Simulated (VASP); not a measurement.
# Ir: energy along a vibration (SMASS = -2)

Ir, P4/nmm (no. 129), 2 atoms in the cell. PBE, energy along a line of displacements; PAW potentials Ir (PBE set).

Mode: longitudinal mode at X; Step along the mode (Å): 0.01.

## Input

INCAR:
```
  GGA = PE
  PREC = Accurate
  ENCUT = 320
  EDIFF = 1E-8
  ALGO = Normal
  LREAL = F
  LASPH = T
  ISMEAR = 1
  SIGMA = 0.1
  ISYM = 0
  LWAVE = F
  LCHARG = F
  IBRION = 0
  SMASS = -2
  POTIM = 1
  NSW = 9
  NELMIN = 4
  KPAR = 2
```

KPOINTS:
```
Automatic mesh
0
Gamma
  14 14 10
  0 0 0
```

POSCAR:
```
Ir
1.0
    1.9156000000      1.9156000000      0.0000000000
   -1.9156000000      1.9156000000      0.0000000000
    0.0000000000      0.0000000000      3.8312000000
Ir
2
Direct
    0.0000000000      0.0000000000     -0.0052202965
    0.5000000000      0.5000000000      0.5052202965

    0.0000000000   0.0000000000   0.0050000000
    0.0000000000   0.0000000000  -0.0050000000
```

Commands:
```
cat potpaw_PBE.64/Ir/POTCAR > POTCAR
mpirun -np 2 vasp_std > vasp.out
```

## Result

- Harmonic frequency (THz, negative if unstable): 5.97
- Force constant (eV/Å²): 14.01
- Cubic term (eV/Å³): 0.0
- Quartic term (eV/Å⁴): -58

Energy along the mode:

| Displacement (Å) | Energy (meV) |
|---|---|
| -0.040 | 11.057 |
| -0.030 | 6.256 |
| -0.020 | 2.794 |
| -0.010 | 0.701 |
| 0.000 | 0.000 |
| 0.010 | 0.701 |
| 0.020 | 2.794 |
| 0.030 | 6.256 |
| 0.040 | 11.057 |

OSZICAR:
```
N       E                     dE             d eps       ncg     rms          rms(c)
DAV:   1     0.110368196939E+03    0.11037E+03   -0.62772E+03 27418   0.914E+02
DAV:   2    -0.145164717930E+02   -0.12488E+03   -0.11533E+03 26369   0.321E+02
DAV:   3    -0.186833485747E+02   -0.41669E+01   -0.39836E+01 31149   0.627E+01
DAV:   4    -0.187473993565E+02   -0.64051E-01   -0.63742E-01 27938   0.715E+00
DAV:   5    -0.187487242467E+02   -0.13249E-02   -0.13245E-02 31342   0.101E+00    0.219E+01
DAV:   6    -0.178339359480E+02    0.91479E+00   -0.14090E+00 28587   0.164E+01    0.912E+00
DAV:   7    -0.176591735719E+02    0.17476E+00   -0.47065E-01 31221   0.902E+00    0.204E+00
DAV:   8    -0.176504300524E+02    0.87435E-02   -0.47402E-03 26629   0.733E-01    0.940E-01
DAV:   9    -0.176470468713E+02    0.33832E-02   -0.41684E-03 27609   0.946E-01    0.334E-02
DAV:  10    -0.176470571820E+02   -0.10311E-04   -0.17432E-05 32530   0.394E-02    0.130E-02
DAV:  11    -0.176470627187E+02   -0.55367E-05   -0.30803E-06 30129   0.245E-02    0.486E-03
DAV:  12    -0.176470629278E+02   -0.20910E-06   -0.94277E-07 36367   0.182E-02    0.156E-03
[... left out ...]
      7 T=  3853. E= -.17157272E+02 F= -.17655327E+02 E0= -.17654947E+02  EK= 0.49806E+00 SP= 0.00E+00 SK= 0.00E+00
      8 T=  3853. E= -.17153809E+02 F= -.17651865E+02 E0= -.17651463E+02  EK= 0.49806E+00 SP= 0.00E+00 SK= 0.00E+00
[... last step whole ...]
       N       E                     dE             d eps       ncg     rms          rms(c)
DAV:   1    -0.176470626885E+02    0.48018E-02   -0.38430E-03 26268   0.829E-01    0.136E-03
DAV:   2    -0.176470629867E+02   -0.29816E-06   -0.57200E-06 30997   0.729E-03    0.841E-04
DAV:   3    -0.176470629899E+02   -0.31948E-08   -0.45550E-08 15288   0.160E-03    0.291E-04
DAV:   4    -0.176470629907E+02   -0.79967E-09   -0.71069E-09 14525   0.159E-03
      9 T=  3853. E= -.17149008E+02 F= -.17647063E+02 E0= -.17646645E+02  EK= 0.49806E+00 SP= 0.00E+00 SK= 0.00E+00
```

Limits: NELMIN = 4 forces that many electronic steps, so a loose EDIFF looks better here than it is.

VASP 6.6.1 took 72 s on 2 cores (Intel Xeon 6975P-C (Granite Rapids)), a shared host.
